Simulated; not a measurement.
# Energy, volume and coordination in ZnCd3Se3S

Theory: DFT PBE, scalar-relativistic, plane waves, PAW. All cells share a 420 eV cutoff and Γ-centred k meshes spaced at most about 0.3 Å⁻¹ (2π included). No spin polarisation.

All energies are static (0 K, no zero-point motion). Rows are sorted by volume; energies count from the lowest form computed. Coordination counts S or Se atoms around Cd and Zn (for each partner element, those within 1.25 times its shortest distance or 1.15 times the sum of covalent radii, where it is the nearest in units of that sum or under 1.3).

```tsv
row	form	source	atoms	coordination	V (Å³/atom)	gap on mesh (eV)	ΔE (meV/atom)
1	Pmm2	invented	8	Zn 4, Cd 4	27.1	0.64	3
2	R3m	invented	8	Zn 4, Cd 4	27.1	0.70	0
3	P3m1	invented	8	Zn 4, Cd 4	27.3	0.51	29
4	P3m1	invented	8	Zn 4, Cd 4	27.3	0.53	29
5	R3m	invented	8	Zn 4, Cd 4	31.3	1.00	?
```

The cell of row 5:

```
CELL_PARAMETERS angstrom
4.41484 2.54891 3.71047
-4.41484 2.54891 3.71047
0.00000 -5.09781 3.71047
ATOMIC_POSITIONS crystal
Zn 0.99861 0.99861 0.99861
Cd 0.50102 0.00383 0.00383
Cd 0.00383 0.50102 0.00383
Cd 0.00383 0.00383 0.50102
Se 0.76627 0.76627 0.24528
Se 0.76627 0.24528 0.76627
Se 0.24528 0.76627 0.76627
S 0.21489 0.21489 0.21489
```

Question: How far above the lowest form does the open row lie?

Answer: 111 meV/atom, which puts it above row 4, the highest in the table. Counting S or Se atoms around Cd and Zn, row 5 and the lowest form (row 2) both have Zn 4, Cd 4.

An observed structure of this formula, if there is one, may be missing.

Kohn–Sham gaps at this level usually fall short of measured ones. Cells relaxed within their symmetry can be saddle points. Some types were kept out of the candidates beforehand, so the set may lack a known form.
